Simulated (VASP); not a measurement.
# GeH₄: self-consistent run

GeH₄, molecule in box, 5 atoms in the cell. RPBE; PAW potentials Ge_d, H (PBE set).

The cell is changed on purpose: last atom moved by 0.08 Å along z.

What the run is for: forces.

## Input

INCAR:
```
SYSTEM = GeH4
GGA      = RP             ! functional
ISMEAR   = 0              ! smearing method
SIGMA    = 0.03           ! smearing width, eV
LWAVE    = .False.        ! write WAVECAR
LCHARG   = .False.        ! write CHGCAR
ISIF     = 0              ! what is computed and relaxed
PREC     = Accurate       ! precision mode
LASPH    = .True.         ! aspherical terms in the spheres
LREAL    = .False.        ! projectors in reciprocal space
ALGO     = Normal         ! electronic algorithm
EDIFF    = 1E-8           ! SCF threshold, eV
NELM     = 120            ! most SCF steps
GGA_COMPAT= .False.      
ENCUT    = 560            ! plane-wave cutoff, eV
EFERMI   = MIDGAP       
NELMDL   = -8           
NBANDS   = 35             ! bands
```

KPOINTS:
```
k-points
0
Gamma
  1 1 1
```

POSCAR:
```
GeH4
1.0
   12.0000000000      0.0000000000      0.0000000000
    0.0000000000     12.0000000000      0.0000000000
    0.0000000000      0.0000000000     12.0000000000
Ge H
1 4
Direct
    0.5048708300      0.4726291700      0.5210166700
    0.6005375000      0.4095958300      0.5777333300
    0.4016291700      0.4701208300      0.5963666700
    0.4774291700      0.4168625000      0.4093000000
    0.5398458300      0.5939041700      0.5073416700
```

Commands:
```
cat potpaw_PBE.64/Ge_d/POTCAR potpaw_PBE.64/H/POTCAR > POTCAR
mpirun -np 1 vasp_gam > vasp.out
```

## Result

- Gap on the mesh (eV): 7.337
- Fermi level (eV): -4.432

Levels at the zone centre (eV from the valence top there):

| 1 | 2 | 3 |
|---|---|---|
| -0.051 | 0.000 | 7.337 |

The largest force is 0.257 eV/A.

VASP 6.6.1 took 122 s on 1 core (AMD EPYC 9R45 (Zen 5)), a shared host.
